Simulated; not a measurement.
A generator proposed this cell of TiSeS.

```
CELL_PARAMETERS angstrom
3.47481 0.00000 0.00000
0.00000 3.47481 0.00000
0.00000 0.00000 4.88106
ATOMIC_POSITIONS crystal
Ti 0.50000 0.50000 0.00000
Se 0.50000 0.50000 0.50000
S 0.00000 0.00000 0.00000
```

These are results of an electronic-structure code, DFT PBE, scalar-relativistic, plane waves, PAW, not measurements. Plane waves to 420 eV, a k mesh through Γ of 6×6×4 on the computed 3-atom cell and Gaussian smearing (0.10 eV); collinear spin from starting moments 1.0 0.0 0.0 μB.

The zero of energy is the elements' standard structures at the same level; no fitted shifts are applied.

Question: How far from equilibrium is it?

Answer: The pressure is 1.7 GPa (the mean over three directions, positive in compression), the largest force is 0.00 eV/Å (symmetry fixes the atoms), and the energy is −0.88 eV/atom against the elements. The shortest distance is 2.44 Å.

Question: Is it a good guess?

Answer: A good one: relaxing gains under 0.1 eV/atom (the start's value is from the coarse mesh, so the gain is rough) in 5 ionic steps and ends at −0.89 eV/atom on the finer mesh. The symmetry stays P4/mmm (No. 123). The volume per atom grows by 1.4 %, from 19.6 to 19.9 Å³. The shortest distance goes from 2.44 Å (Ti–Se) to 2.43 Å (Ti–S). Conventional cell: a = 3.441 Å, c = 5.045 Å. Around Ti lie 4 S at 2.43 Å and 2 Se at 2.52 Å; Se has 2 Ti at 2.52 Å; around S lie 4 Ti at 2.43 Å.

The last run used a 14×14×10 mesh (in the run's order of axes) for its 3-atom cell and Gaussian smearing of 0.10 eV. The reference forms of S and Se are held partly by dispersion forces, which this level lacks. The relaxation can't lower the symmetry of the start, and the grade says only how near the guess is to its own end. A structure relaxed within its symmetry needn't be a true minimum. Another cell of TiSeS relaxed alike, in P-6m2, lies 185 meV/atom lower, so this cell isn't the stable form at this level.

Wall-clock times, where recorded: PBE single point (3 atoms), 18 s; PBE cell relaxation (2 runs, 3 to 6 atoms), 3.4 to 3.6 min each. They ran on one thread of Intel Xeon at 2.5 GHz (Skylake/Cascade Lake). Launch command: `dft run input.yaml --threads 1 --pin off --max-ram 2560MiB --backend cpu --events-out ev --progress --plain --runs-dir out`. This isn't a like-for-like benchmark. The hosts were shared, and the program was a development build.
